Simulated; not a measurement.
# CaF2 (P6/mmm): further runs

The runs below take CaF2 through single point, with HSE06 form with a typed share of exact exchange.

All numbers are computed with an electronic-structure code; they aren't measurements. Logs are shortened: lines on timing, memory, paths and dates and some standing lists are left out, and cuts for length are marked.

### Step 1. The crystal as given

The structure is hexagonal, space group P6/mmm (No. 191). Conventional cell: a = 3.873 Å, b = 3.873 Å, c = 2.947 Å, α = 90.00°, β = 90.00°, γ = 120.00°. Around Ca (site symmetry 6/mmm) lie 12 F at 2.68 Å and 2 Ca at 2.95 Å. F (site symmetry -6m2) has 3 F at 2.24 Å as nearest neighbours.

The cell was built by a generator and needn't be a form met in nature.

### Step 2. Single point, HSE06 form with a typed share of exact exchange

input.yaml

```yaml
crystal:
  lattice:
    - [3.87263, 0.0, 0.0]
    - [-1.93631, 3.35379, 0.0]
    - [0.0, 0.0, 2.94723]
  atoms:
    - { symbol: Ca, position: [0.0, 0.0, 0.0] }
    - { symbol: F, position: [0.33333, 0.66667, 0.5] }
    - { symbol: F, position: [0.66667, 0.33333, 0.5] }
hamiltonian:
  xc: { exchange: pbe, correlation: pbe, exx: { coeff: 0.25, omega: 0.1 } }
  pseudopotentials: { kind: paw }
kpoints:
  mp_grid: { grid: [4, 4, 5] }
scf:
  occupations: { method: fermi_dirac, width: 0.05 }
output:
  forces: true
  stress: true
  eigenvalues: true
```

Potentials or basis: built-in PAW.

Run with:

```bash
dft run input.yaml --threads 2 --pin off --max-ram 5632MiB --backend cpu --events-out ev --progress --plain --runs-dir out
```

What it wrote:

```text
Warning: the atoms were moved onto the symmetric positions of the space group found under crystal.symmetry.tolerance 1.0e-5 (fractional; no operation is sought that the atoms, as they stand in a round, miss by more than twice it, and no atom is moved by as much as it), and the run uses the moved positions. Before a round's move an operation carried an atom to 3.87e-5 Å from where it should land, the largest such distance. Atom 1 (counting from 0) moved farthest, by 2.24e-5 Å; the longest move in fractions of the cell, of whichever atom, is 0.47 of the tolerance, in 1 round. To run the atoms as typed, lower crystal.symmetry.tolerance until the operations that they miss are no longer found, or set crystal.symmetry.detect: false (a key that needs symmetry detection or time reversal refuses this as the deck is read). The positions used, in the order of the run's atom list: position: [0.0, 0.0, 0.0]; position: [0.3333333333333333, 0.6666666666666666, 0.5]; position: [0.6666666666666666, 0.3333333333333333, 0.5]; The lattice was moved too: crystal.lattice keeps the space group found at crystal.symmetry.tolerance 1.0e-5 only nearly: the operation that it misses by the most changes a squared length by the fraction 4.57e-6. The run uses the lattice that is a stretch of the typed one, with no rotation, onto the one that keeps every operation to a double's rounding (on a very oblique basis the stretch itself rounds by more); the deck's lattice vector that moved farthest moved by 4.49e-6 Å. To run the lattice as typed, set crystal.symmetry.tolerance under 1.58e-6, the least fraction by which an operation that the lattice misses changes a squared length (the same key also sets how far an atom may lie from its image, so lowering it can lose operations that the atoms keep only within it), or set crystal.symmetry.detect: false, as for the atoms. crystal.lattice made exact, in Å and degrees: [[3.8726265593080793, -2.8867513459262666e-6, 0.0], [-1.9363107796540397, 3.3537944231067938, 0.0], [0.0, 0.0, 2.94723]]. Pasted over the deck's crystal.lattice, beside positions in fractional coordinates, it runs the same cell (given as lengths and angles, that cell in the form's own orientation, a rigid turn of the misfit's size from the one run here, for which a checkpoint.post_process_only pass over this run's state can be refused: where this run relaxes nothing, give such a pass this deck's own crystal.lattice, as typed; behind a relaxation, as crystal.lattice, the state's own cell, identity.cell in its checkpoint.json), and a matrix so pasted ends this notice, except on a very skew basis of the lattice, where the rounding of the pasted numbers themselves can read as a misfit: the cell is then moved again, and that move is told again. The lattice as run is in this notice's lattice.as_run_ang field (Run.prep()["deck_notices"] in Python, the deck_notice line of an events file, deck_notices of dft run --dry-run=json, or deck_notices in record.json in the deck's checkpoint.write directory).
Warning: output.stress: scf.convergence.dr2_threshold = 1e-7 eV (the SCF's general default) is looser than the 3e-10 eV advised for a printed stress (1e-10 eV for each atom of the cell: 3). What an SCF threshold leaves in a stress goes as its square root, and in the free energy as the threshold itself, and one threshold admits the most on a small cell: of the crystals measured, under no hybrid functional and no lock of the moments, on runs that ended without the residual-converged pass, on stresses that held no estimate of that error, the worst erred by over 100 MPa in a component at 1e-7 eV an atom and by under 5 at 1e-10. Set scf.convergence.dr2_threshold to 3e-10 eV or tighter. The threshold is an SCF's pass mark: one that does not reach it within its budget of iterations ends unconverged, or closes short of it on a stop that the run arms, and scf.convergence.dr2_threshold's page says what that costs each kind of run
Warning: output.stress: scf.exx.energy_threshold = 1e-6 eV is looser than the 3e-8 eV advised for a stress under a hybrid functional (1e-8 eV for each atom of the cell: 3). Every SCF of the exchange loop can meet its threshold on dr2 while the loop round them stops early: no threshold on dr2 bounds what that leaves in the stress. Set scf.exx.energy_threshold to 3e-8 eV or tighter. The threshold is the loop's pass mark: a loop that does not reach it within its budget of cycles ends unconverged, and scf.exx.energy_threshold's page has the law
Warning: RAYON_NUM_THREADS=2 ignored (pool sized by the plan → 2); use --threads N
exact exchange: scf.exx.singularity resolves to wigner_seitz, which cuts the screened interaction at the faces of the exchange supercell's Wigner-Seitz cell, so that each pair interacts once, at the shortest of its separations (the periodic images that this leaves out come, for a point-like exchange hole, to about 0.063 eV on a filled level). The cut falls within the interaction's reach, and what an exchange supercell this small leaves in the energy, the band gaps and, where it is computed, the pressure is not bounded here. The exchange supercell (the smallest cell that an SCF of this deck is solved on times the 4×4×5 mesh of the exchange sum) has its nearest image at L = 14.74 Å, 1.47 times the interaction's range 1/ω = 10.00 Å. A denser mesh of the exchange sum (kpoints.mp_grid; where a k-mesh is refused, the cell repeated along its short axes), shrinks what is left. The k-mesh (kpoints.mp_grid) can leave an error of its own, as it does under a semilocal functional: two runs of this structure under PBE, one on that k-mesh and one on a denser one or on the cell repeated (per cell), show about how large it is in the energy; in a metal the hybrid's can be larger than they show. Converge the k-mesh under the hybrid itself. See scf.exx.q_mesh
Engine: dft, x86_64-unknown-linux-gnu
Pseudopotentials: kind: paw
Pseudopotential: Ca, paw, valence charge 10, recommended cutoff 420 eV (normal), Ca.paw
Pseudopotential: F, paw, valence charge 7, recommended cutoff 420 eV (normal), F.paw
Functional definition: unnamed
  parameter a_1 = 0.25
  parameter omega_1 = 0.1/angstrom
  exchange = pbe_x + (-a_1)*pbe_x_sr(omega_1) + a_1*exact_x_sr(omega_1)
  correlation = pbe_c
Crystal: 3 atoms, lattice volume = 38.279 Å³
Basis set: ecut = 420 eV, 741 PW (Γ), exchange–correlation on 54×54×40 points (8 copies of the dense FFT grid, shifted against one another)
[... 65 lines left out ...]
  E_core_change = -0.213311  (= ΣΔE_core)
  E_smearing   = -0.000000  (= −TS)
  E_closure    = -0.000000  (closes the sum)
  Σ components = -3437.736467   (vs F -3437.736467, Δ=4.55e-13)
--- Forces (eV/Å), atoms counted from 1 ---
  atom   1  Ca    -0.00000000    -0.00000000     0.00000000
  atom   2  F     -0.00000000     0.00000000     0.00000000
  atom   3  F      0.00000000    -0.00000000     0.00000000
  max |Σ_I F_I| component: 4.63e-18 eV/Å
--- Stress (GPa, compression-positive) ---
       -2.693326      -0.000000       0.000000
       -0.000000      -2.693326       0.000000
        0.000000       0.000000      -1.729967
  P = ⅓ Tr σ = -2.3722 GPa (-23.722 kbar)
--- Band table (eV; the first three rows and the last of 12) ---
  k-point 0: bands = ["-37.3328", "-18.6629", "-16.8234", "-16.6466", "-16.6466", "-16.5004", "0.7175", "0.7175", "2.3668", "3.6649", "3.6649", "3.6757", "10.3652", "11.8488", "14.2790", "14.2790"]
  k-point 1: bands = ["-37.2871", "-18.7356", "-16.7771", "-16.6479", "-16.6050", "-16.6050", "0.8810", "0.8810", "1.4421", "3.2964", "3.5543", "3.5543", "11.7504", "13.1522", "13.9129", "13.9129"]
  k-point 2: bands = ["-37.2119", "-18.9144", "-16.8001", "-16.7008", "-16.5369", "-16.5369", "0.2411", "1.1638", "1.1638", "2.7217", "3.3644", "3.3644", "13.2959", "13.2959", "13.6221", "13.6221"]
  k-point 11: bands = ["-37.2017", "-18.1027", "-17.3772", "-17.2063", "-16.5696", "-16.5505", "0.4460", "1.2276", "1.6050", "1.8148", "2.9560", "4.5582", "13.1943", "13.7511", "14.3530", "14.3955"]
```

Run time: 8.4 s. Hardware: 2 threads of Intel Xeon Platinum 8223CL at 3.00GHz (Skylake/Cascade Lake), shared host; peak memory 0.63 GiB.

What came out:

```yaml
Free_energy: -3437.7365 eV
Pressure: -2.4 GPa
Band_gap_on_the_k_mesh: 5.81 eV, indirect (least direct gap 6.48 eV)
```

Levels at points of the mesh, in eV from the valence-band top:
```tsv
k point	band 9	band 10	band 11	band 12	band 13	band 14	band 15	band 16
(0.00, 0.00, 0.00)	-2.19	-0.89	-0.89	-0.88	5.81	7.29	9.72	9.72
(0.00, -0.50, 0.00)	-1.94	-1.35	-1.22	-0.36	6.36	8.41	10.26	10.36
```

Caveat: the k mesh is coarse (spacing up to 0.47 Å⁻¹), so the values aren't converged, least of all with exact exchange; odd divisions of the mesh miss points on the zone boundary, where band edges often lie, so the gap on the mesh can be too wide; the PAW data sets come from PBE, with cores solved anew for the run's functional, which leaves a small shift of forces and pressure; the thresholds are loose for stress.

### Step 3. Single point, HSE06 form with a typed share of exact exchange

input.yaml, as its differences from that of step 2:

```diff
@@ -10,3 +10,6 @@
 hamiltonian:
-  xc: { exchange: pbe, correlation: pbe, exx: { coeff: 0.25, omega: 0.1 } }
+  xc:
+    exchange: pbe
+    correlation: pbe
+    exx: { coeff: 0.25, omega: 0.15 }
   pseudopotentials: { kind: paw }
```

Potentials or basis: built-in PAW.

Run with:

```bash
dft run input.yaml --threads 2 --pin off --max-ram 5632MiB --backend cpu --events-out ev --progress --plain --runs-dir out
```

What it wrote:

```text
Warning: the atoms were moved onto the symmetric positions of the space group found under crystal.symmetry.tolerance 1.0e-5 (fractional; no operation is sought that the atoms, as they stand in a round, miss by more than twice it, and no atom is moved by as much as it), and the run uses the moved positions. Before a round's move an operation carried an atom to 3.87e-5 Å from where it should land, the largest such distance. Atom 1 (counting from 0) moved farthest, by 2.24e-5 Å; the longest move in fractions of the cell, of whichever atom, is 0.47 of the tolerance, in 1 round. To run the atoms as typed, lower crystal.symmetry.tolerance until the operations that they miss are no longer found, or set crystal.symmetry.detect: false (a key that needs symmetry detection or time reversal refuses this as the deck is read). The positions used, in the order of the run's atom list: position: [0.0, 0.0, 0.0]; position: [0.3333333333333333, 0.6666666666666666, 0.5]; position: [0.6666666666666666, 0.3333333333333333, 0.5]; The lattice was moved too: crystal.lattice keeps the space group found at crystal.symmetry.tolerance 1.0e-5 only nearly: the operation that it misses by the most changes a squared length by the fraction 4.57e-6. The run uses the lattice that is a stretch of the typed one, with no rotation, onto the one that keeps every operation to a double's rounding (on a very oblique basis the stretch itself rounds by more); the deck's lattice vector that moved farthest moved by 4.49e-6 Å. To run the lattice as typed, set crystal.symmetry.tolerance under 1.58e-6, the least fraction by which an operation that the lattice misses changes a squared length (the same key also sets how far an atom may lie from its image, so lowering it can lose operations that the atoms keep only within it), or set crystal.symmetry.detect: false, as for the atoms. crystal.lattice made exact, in Å and degrees: [[3.8726265593080793, -2.8867513459262666e-6, 0.0], [-1.9363107796540397, 3.3537944231067938, 0.0], [0.0, 0.0, 2.94723]]. Pasted over the deck's crystal.lattice, beside positions in fractional coordinates, it runs the same cell (given as lengths and angles, that cell in the form's own orientation, a rigid turn of the misfit's size from the one run here, for which a checkpoint.post_process_only pass over this run's state can be refused: where this run relaxes nothing, give such a pass this deck's own crystal.lattice, as typed; behind a relaxation, as crystal.lattice, the state's own cell, identity.cell in its checkpoint.json), and a matrix so pasted ends this notice, except on a very skew basis of the lattice, where the rounding of the pasted numbers themselves can read as a misfit: the cell is then moved again, and that move is told again. The lattice as run is in this notice's lattice.as_run_ang field (Run.prep()["deck_notices"] in Python, the deck_notice line of an events file, deck_notices of dft run --dry-run=json, or deck_notices in record.json in the deck's checkpoint.write directory).
Warning: output.stress: scf.convergence.dr2_threshold = 1e-7 eV (the SCF's general default) is looser than the 3e-10 eV advised for a printed stress (1e-10 eV for each atom of the cell: 3). What an SCF threshold leaves in a stress goes as its square root, and in the free energy as the threshold itself, and one threshold admits the most on a small cell: of the crystals measured, under no hybrid functional and no lock of the moments, on runs that ended without the residual-converged pass, on stresses that held no estimate of that error, the worst erred by over 100 MPa in a component at 1e-7 eV an atom and by under 5 at 1e-10. Set scf.convergence.dr2_threshold to 3e-10 eV or tighter. The threshold is an SCF's pass mark: one that does not reach it within its budget of iterations ends unconverged, or closes short of it on a stop that the run arms, and scf.convergence.dr2_threshold's page says what that costs each kind of run
Warning: output.stress: scf.exx.energy_threshold = 1e-6 eV is looser than the 3e-8 eV advised for a stress under a hybrid functional (1e-8 eV for each atom of the cell: 3). Every SCF of the exchange loop can meet its threshold on dr2 while the loop round them stops early: no threshold on dr2 bounds what that leaves in the stress. Set scf.exx.energy_threshold to 3e-8 eV or tighter. The threshold is the loop's pass mark: a loop that does not reach it within its budget of cycles ends unconverged, and scf.exx.energy_threshold's page has the law
Warning: RAYON_NUM_THREADS=2 ignored (pool sized by the plan → 2); use --threads N
[... 92 lines left out ...]
  k-point 0: bands = ["-37.2282", "-18.5601", "-16.7210", "-16.5440", "-16.5440", "-16.3986", "0.8192", "0.8192", "2.4641", "3.7625", "3.7625", "3.7745", "10.2779", "11.7651", "14.1841", "14.1841"]
  k-point 1: bands = ["-37.1826", "-18.6328", "-16.6748", "-16.5457", "-16.5025", "-16.5025", "0.9822", "0.9822", "1.5425", "3.3951", "3.6527", "3.6527", "11.6612", "13.0656", "13.8191", "13.8191"]
  k-point 2: bands = ["-37.1074", "-18.8113", "-16.6976", "-16.5986", "-16.4344", "-16.4344", "0.3447", "1.2639", "1.2639", "2.8204", "3.4640", "3.4640", "13.2039", "13.2039", "13.5277", "13.5277"]
  k-point 11: bands = ["-37.0972", "-17.9999", "-17.2747", "-17.1033", "-16.4671", "-16.4481", "0.5469", "1.3290", "1.7058", "1.9155", "3.0552", "4.6566", "13.1011", "13.6563", "14.2592", "14.3005"]
```

It took 7.5 s on 2 threads of Intel Xeon Platinum 8223CL at 3.00GHz (Skylake/Cascade Lake), shared host; peak memory 0.63 GiB.

Results:

```yaml
Free_energy: -3437.7195 eV
Pressure: -2.4 GPa
Band_gap_on_the_k_mesh: 5.62 eV, indirect (least direct gap 6.29 eV)
```

Levels at points of the mesh, in eV from the valence-band top:
```csv
k point,band 8,band 9,band 10,band 11,band 12,band 13,band 14,band 15,band 16
"(0.00, 0.00, 0.00)",-3.84,-2.19,-0.89,-0.89,-0.88,5.62,7.11,9.53,9.53
"(0.00, -0.50, 0.00)",-3.72,-1.94,-1.35,-1.22,-0.36,6.17,8.22,10.06,10.16
```

Caveat: the k mesh is coarse (spacing up to 0.47 Å⁻¹), so the values aren't converged, least of all with exact exchange; odd divisions of the mesh miss points on the zone boundary, where band edges often lie, so the gap on the mesh can be too wide; the PAW data sets come from PBE, with cores solved anew for the run's functional, which leaves a small shift of forces and pressure; the thresholds are loose for stress.

### Step 4. Single point, HSE06 form with a typed share of exact exchange

input.yaml, as its differences from that of step 3:

```diff
@@ -10,6 +10,3 @@
 hamiltonian:
-  xc:
-    exchange: pbe
-    correlation: pbe
-    exx: { coeff: 0.25, omega: 0.15 }
+  xc: { exchange: pbe, correlation: pbe, exx: { coeff: 0.25, omega: 0.2 } }
   pseudopotentials: { kind: paw }
```

Run with:

```bash
dft run input.yaml --threads 2 --pin off --max-ram 5632MiB --backend cpu --events-out ev --progress --plain --runs-dir out
```

Wall time 7.5 s (2 threads of Intel Xeon Platinum 8223CL at 3.00GHz (Skylake/Cascade Lake), shared host); peak memory 0.62 GiB.

The run converged. Its results:

```
Free energy            : -3437.6937 eV
Pressure               : -2.3 GPa
Band gap on the k mesh : 5.45 eV, indirect (least direct gap 6.11 eV)
```

Stress tensor (GPa, compression positive):
```
-2.67  0.00  0.00
 0.00 -2.67  0.00
 0.00  0.00 -1.70
```

Levels at points of the mesh, in eV from the valence-band top:
```tsv
k point	band 8	band 9	band 10	band 11	band 12	band 13	band 14	band 15	band 16
(0.00, 0.00, 0.00)	-3.83	-2.19	-0.89	-0.89	-0.88	5.45	6.94	9.34	9.34
(0.00, -0.50, 0.00)	-3.72	-1.94	-1.35	-1.22	-0.36	5.99	8.04	9.88	9.98
```

Caveat: the k mesh is coarse (spacing up to 0.47 Å⁻¹), so the values aren't converged, least of all with exact exchange; odd divisions of the mesh miss points on the zone boundary, where band edges often lie, so the gap on the mesh can be too wide; the PAW data sets come from PBE, with cores solved anew for the run's functional, which leaves a small shift of forces and pressure; the thresholds are loose for stress.

### Step 5. Single point, HSE06 form with a typed share of exact exchange

input.yaml, as its differences from that of step 4:

```diff
@@ -10,3 +10,3 @@
 hamiltonian:
-  xc: { exchange: pbe, correlation: pbe, exx: { coeff: 0.25, omega: 0.2 } }
+  xc: { exchange: pbe, correlation: pbe, exx: { coeff: 0.25, omega: 0.3 } }
   pseudopotentials: { kind: paw }
@@ -20 +20,5 @@
   eigenvalues: true
+  write_density: true
+  write_potential: true
+  elf: true
+  volumetric_format: npy
```

Run with:

```bash
dft run input.yaml --threads 2 --pin off --max-ram 5632MiB --backend cpu --events-out ev --progress --plain --runs-dir out
```

Wall time 8.2 s (2 threads of Intel Xeon Platinum 8223CL at 3.00GHz (Skylake/Cascade Lake), shared host); peak memory 0.64 GiB.

It converged, with:

| Item | Value |
| --- | --- |
| Free energy | -3437.6189 eV |
| Pressure | -2.3 GPa |
| Band gap on the k mesh | 5.13 eV, indirect (least direct gap 5.79 eV) |

Stress tensor (GPa, compression positive):
```
-2.62  0.00  0.00
 0.00 -2.62  0.00
 0.00  0.00 -1.65
```

Levels at points of the mesh, in eV from the valence-band top:
```csv
k point,band 10,band 11,band 12,band 13,band 14,band 15
"(0.00, 0.00, 0.00)",-0.89,-0.89,-0.88,5.13,6.64,9.00
"(0.00, -0.50, 0.00)",-1.35,-1.22,-0.36,5.67,7.71,9.53
```

Caveat: the k mesh is coarse (spacing up to 0.47 Å⁻¹), so the values aren't converged, least of all with exact exchange; odd divisions of the mesh miss points on the zone boundary, where band edges often lie, so the gap on the mesh can be too wide; the PAW data sets come from PBE, with cores solved anew for the run's functional, which leaves a small shift of forces and pressure; the thresholds are loose for stress. A k mesh can miss the band edges.

### Step 6. Overview

```tsv
screening (1/Å)	gap on the mesh (eV)	pressure (GPa)
0.1	5.81	-2.4
0.15	5.62	-2.4
0.2	5.45	-2.3
0.3	5.13	-2.3
```

Alike in all rows: task single point; level HSE06 form with a typed share of exact exchange; potentials or basis built-in PAW; no spin polarisation; cell as given; k mesh 4 × 4 × 5; cutoff (eV) 420; smearing fermi-dirac 0.05 eV; the mesh is coarse, so values aren't converged.

Caveats: all runs use coarse meshes; odd divisions of the mesh miss points on the zone boundary, where band edges often lie, so the gap on the mesh can be too wide; the PAW data sets come from PBE, with cores solved anew for the run's functional, which leaves a small shift of forces and pressure; the thresholds are loose for stress.

Absolute energies hang on the potentials; compare differences alone.
